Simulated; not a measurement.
Input

```yaml
crystal:
  lattice:
    - [2.5329980895, 0.0, 0.0]
    - [0.0, 2.5329980895, 0.0]
    - [0.0, 0.0, 2.5329980895]
  atoms:
    - { symbol: Cu, position: [0.0, 0.0, 0.0] }
hamiltonian:
  xc: rpbe
  pseudopotentials:
    kind: paw
    paw:
      Cu: "pseudopotentials/Cu.paw"
basis:
  ecutwfc: 420
  fft_grid_basis: typed
kpoints:
  mp_grid: { grid: [14, 14, 14], shift: [0, 0, 0] }
magnetization:
  spin_polarized: false
scf:
  occupations: { method: fermi_dirac, width: 0.1 }
  lower_state_search: "off"
output:
  stress: true
```

and its output:

```
Engine: dft, x86_64-unknown-linux-gnu
Pseudopotentials: kind: paw
Pseudopotential: Cu, paw, valence charge 19, recommended cutoff 420 eV (normal) 
Functional definition: RPBE
  parameter kappa = 0.804
  parameter beta = 0.06672455060314922
  exchange = rpbe_x(kappa = kappa, mu = beta*pi^2/3)
  correlation = pbe_c(beta = beta)
Crystal: 1 atoms, lattice volume = 16.252 Å³
Basis set: ecut = 420 eV, 305 PW (Γ)
Bands: 14, of which v1, the nominal top of the filled ones, is band 10 counted from 1 (9 counted from 0)
Symmetry: 48 space group operations
Space group: Pm-3m (ITA 221), of the structure as read, at distance tolerance 2.5e-5 Å
k-points: 120 of 2744
Non-local potential: Cu, projectors of the file, l = 0: 3, l = 1: 2, l = 2: 3, l = 3: 1
PAW form: soft (Blöchl's): semilocal exchange-correlation on the pseudo side does not see the compensation charge
PAW frozen core: Cu, regenerated for the run's functional, and the local potential with it (the file was generated under x = pbe(κ = 0.804, μ = 0.2195149727645171), c = pbe(β = 0.06672455060314922))
PAW one-centre angular grid: Cu, 590 points (default); XC on 64 Gauss nodes
Initial density: superposition of atomic densities (neutral atoms: chi_scale 0, normalization atom), corrected by the library's trained network
Initial wavefunctions: pseudopotential atomic-orbital guess
Functional: x = rpbe, c = pbe(β = 0.06672455060314922)
SCF iter   1: F=—  HF=-6629.880264 eV  |F-HF|=—  |Δ(HF+E_count)|=         —  Δρ=1.00e-2  dr2=8.37e-3  ethr=1.77e-3  ⟨swp⟩=5.6  Hψ=8330  notcnv=0
SCF iter   2: F=—  HF=-6629.878974 eV  |F-HF|=—  |Δ(HF+E_count)|=   1.29e-3  Δρ=2.73e-3  dr2=6.68e-4  ethr=4.41e-5  ⟨swp⟩=1.5  Hψ=2895  notcnv=0
SCF iter   3: F=—  HF=-6629.878957 eV  |F-HF|=—  |Δ(HF+E_count)|=   1.73e-5  Δρ=8.41e-4  dr2=6.19e-5  ethr=3.52e-6  ⟨swp⟩=1.0  Hψ=1652  notcnv=0
SCF iter   4: F=—  HF=-6629.878960 eV  |F-HF|=—  |Δ(HF+E_count)|=   2.93e-6  Δρ=5.87e-5  dr2=5.06e-7  ethr=3.26e-7  ⟨swp⟩=1.6  Hψ=1744  notcnv=0
iter 5 did not close the SCF: its close was put off for the readings that it lacked (scf_convergence_deferred on its scf_iter line)
SCF iter   5: F=-6629.878960 eV  HF=-6629.878960 eV  |F-HF|=1.41e-9  |Δ(HF+E_count)|=   5.14e-7  Δρ=5.31e-6  dr2=2.49e-9  ethr=2.66e-9  ⟨swp⟩=2.2  Hψ=2222  notcnv=0
SCF iter   6: F=-6629.878960 eV  HF=-6629.878960 eV  |F-HF|=1.27e-11  |Δ(HF+E_count)|=   1.96e-9  Δρ=4.46e-7  dr2=1.06e-11  ethr=1.31e-11  ⟨swp⟩=1.9  Hψ=5048  notcnv=0
SCF 1 converged in 6 iterations: F = -6629.878960 eV  dr2 = 1.06e-11
SCF converged after 6 iterations
Free energy (F): -6629.878960 eV
Harris-Foulkes:  -6629.878960 eV  (|F-HF|=1.27e-11)
Internal energy: -6629.868966 eV  (E = F + TS)
E sigma→0 (E₀):  -6629.873963 eV
Entropy (-TS):   -0.009994 eV (-9.994 meV/atom)
Fermi energy:    10.928688 eV
--- Per-component energies (eV) ---
  E_band       = -457.171904
  E_kinetic    = 298.240689
  E_local      = -4724.158674  (includes V_loc(G=0)·N_el)
  E_nonlocal   = 394.415416
  E_hartree    = 2073.637458
  E_xc         = -87.604109
  E_vxc        = -112.667335  (∫ρ·V_xc dr)
  E_paw        = -1672.976998  (= ΣΔE_a)
  E_vpaw       = -460.277000  (= ΣTr[D̂ρ^β])
  E_aug_tail   = 0.000330  (compensation charges beyond the density's cutoff)
  E_ewald      = -2911.380817
  E_core_change = -0.042261  (= ΣΔE_core)
  E_smearing   = -0.009994  (= −TS)
  E_closure    = -0.000000  (closes the sum)
  Σ components = -6629.878960   (vs F -6629.878960, Δ=0.00e0)
--- Stress (GPa, compression-positive) ---
       -7.543557      -0.000000       0.000000
       -0.000000      -7.543557       0.000000
        0.000000       0.000000      -7.543557
  P = ⅓ Tr σ = -7.5436 GPa (-75.436 kbar)
```

Time and hardware: the RPBE equation of state behind this took 1 s on 2 threads of Intel Xeon Platinum 8259CL (Skylake/Cascade Lake). The host was shared with other jobs. The program was a development build.
